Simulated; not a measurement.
Elements on the sites of an ideal rock salt lattice, at a guessed lattice constant:

```yaml
crystal:
  lattice:
    - [-5.58932, 5.58932, 0.00000]
    - [-5.58932, 0.00000, 5.58932]
    - [0.00000, 5.58932, 5.58932]
  atoms:
    - { symbol: Li, position: [0.00000, 0.00000, 0.00000] }
    - { symbol: Li, position: [0.00000, 0.50000, 0.00000] }
    - { symbol: Li, position: [0.50000, 0.50000, 0.00000] }
    - { symbol: Li, position: [0.50000, 0.00000, 0.50000] }
    - { symbol: Li, position: [0.00000, 0.50000, 0.50000] }
    - { symbol: K, position: [0.50000, 0.00000, 0.00000] }
    - { symbol: K, position: [0.00000, 0.00000, 0.50000] }
    - { symbol: K, position: [0.50000, 0.50000, 0.50000] }
    - { symbol: I, position: [0.75000, 0.75000, 0.75000] }
    - { symbol: I, position: [0.25000, 0.75000, 0.75000] }
    - { symbol: I, position: [0.75000, 0.25000, 0.75000] }
    - { symbol: I, position: [0.75000, 0.75000, 0.25000] }
    - { symbol: I, position: [0.25000, 0.25000, 0.75000] }
    - { symbol: I, position: [0.25000, 0.75000, 0.25000] }
    - { symbol: I, position: [0.75000, 0.25000, 0.25000] }
    - { symbol: I, position: [0.25000, 0.25000, 0.25000] }
```

Cell and atoms were relaxed without symmetry on coarser meshes and computed once more. All numbers below come from DFT PBE, scalar-relativistic, plane waves, PAW.

Settings: cutoff 420 eV, Γ-centred mesh 3×3×3 on the computed 16-atom cell, Gaussian smearing of 0.02 eV; no spin polarisation.

The relaxation ran on 2×2×2 (shifted) k points with a smearing of 0.1 eV, from sites shaken by 0.02 Å.

Question: What does the relaxation give?

Answer: A volume of 37.97 Å³/atom and a gap on the mesh of 3.70 eV. It lies 1.29 eV/atom below the elements' standard states (static lattices, no corrections for gases). The atoms leave their sites by 0.83 Å (root mean square) and 2.55 Å at most, and the cell stretches by up to 8.8 % at fixed volume, so the lattice hasn't survived.

```
Li K I
1.0
    -7.16105    6.34108   -0.00447
    -6.85619    0.30039    6.84611
     0.00962    6.34622    7.15612
Li K I
5 3 8
Cartesian
  -6.2794 0.4012 6.2833
  -9.2158 11.1940 9.2065
  -6.5614 3.4572 4.0634
  -10.1394 6.9038 10.1276
  -4.0785 3.4572 6.5543
  -3.6969 3.2189 0.1848
  -0.2002 3.2194 3.7064
  -7.1173 6.6678 7.1244
  -10.7732 9.4971 10.7466
  -7.2158 7.0691 10.6639
  -7.2357 10.1676 7.2494
  -10.6651 7.0679 7.2012
  -3.6953 6.0656 7.4106
  -6.9399 3.1036 6.9351
  -7.4371 6.0625 3.7028
  -3.7515 3.7881 3.7401
```

Spin-orbit coupling is left out, which matters for the bands of heavy elements. An odd mesh misses points on the zone edge, so a gap read on it can be too wide.

Cost: 2 runs of about 20 core-minutes in all (earlier runs that led there not counted), on Arm Neoverse V1 (shared hosts).